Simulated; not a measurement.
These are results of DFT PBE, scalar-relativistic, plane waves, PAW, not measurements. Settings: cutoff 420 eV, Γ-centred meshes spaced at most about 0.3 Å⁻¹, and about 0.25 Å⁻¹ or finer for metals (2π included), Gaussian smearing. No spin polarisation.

All energies are static (0 K, no zero-point motion).

Question: Which of these relaxed structures of ScSb₂P₃ is the lowest in energy?
A.

Space group Cmmm (No. 65). a = 8.369 Å, b = 8.855 Å, c = 3.614 Å, α = 90.00°, β = 90.00°, γ = 90.00°
```tsv
atom	site	symmetry	x	y	z
Sc	2b	mmm	0.5000	0.0000	0.0000
Sb	4f	..2/m	0.2500	0.7500	0.5000
P	4g	2mm	0.1924	0.0000	0.0000
P	2d	mmm	0.0000	0.0000	0.5000
```

B.

Space group P6/mmm (No. 191). a = 5.155 Å, b = 5.155 Å, c = 5.453 Å, α = 90.00°, β = 90.00°, γ = 120.00°
| atom | site | symmetry | x | y | z |
| --- | --- | --- | --- | --- | --- |
| Sc | 1b | 6/mmm | 0.0000 | 0.0000 | 0.5000 |
| Sb | 2c | -6m2 | 0.3333 | 0.6667 | 0.0000 |
| P | 2d | -6m2 | 0.3333 | 0.6667 | 0.5000 |
| P | 1a | 6/mmm | 0.0000 | 0.0000 | 0.0000 |

C.

Space group P6/mmm (No. 191). a = 5.318 Å, b = 5.318 Å, c = 5.308 Å, α = 90.00°, β = 90.00°, γ = 120.00°
```
atom  site  symmetry       x       y       z
  Sc    1a     6/mmm  0.0000  0.0000  0.0000
  Sb    2c      -6m2  0.6667  0.3333  0.0000
   P    3g       mmm  0.5000  0.0000  0.5000
```

Answer: B. The next of these, A, lies 165 meV/atom higher. B holds Sb–Sb nets (shortest 2.98 Å); A holds P–P chains (shortest 2.42 Å) (bonds between like non-metal atoms; other contacts aren't counted). All come from invented guesses. The lowest form computed isn't among them: it has space group P4/mmm (No. 123), 22.5 Å³/atom and lies 23 meV/atom below the best shown.

Spin–orbit coupling, which can matter for Sb, is left out. Cells relaxed within their symmetry can be saddle points. Some structure types and database cells were kept out of the candidates from the start, so a known form may be missing.
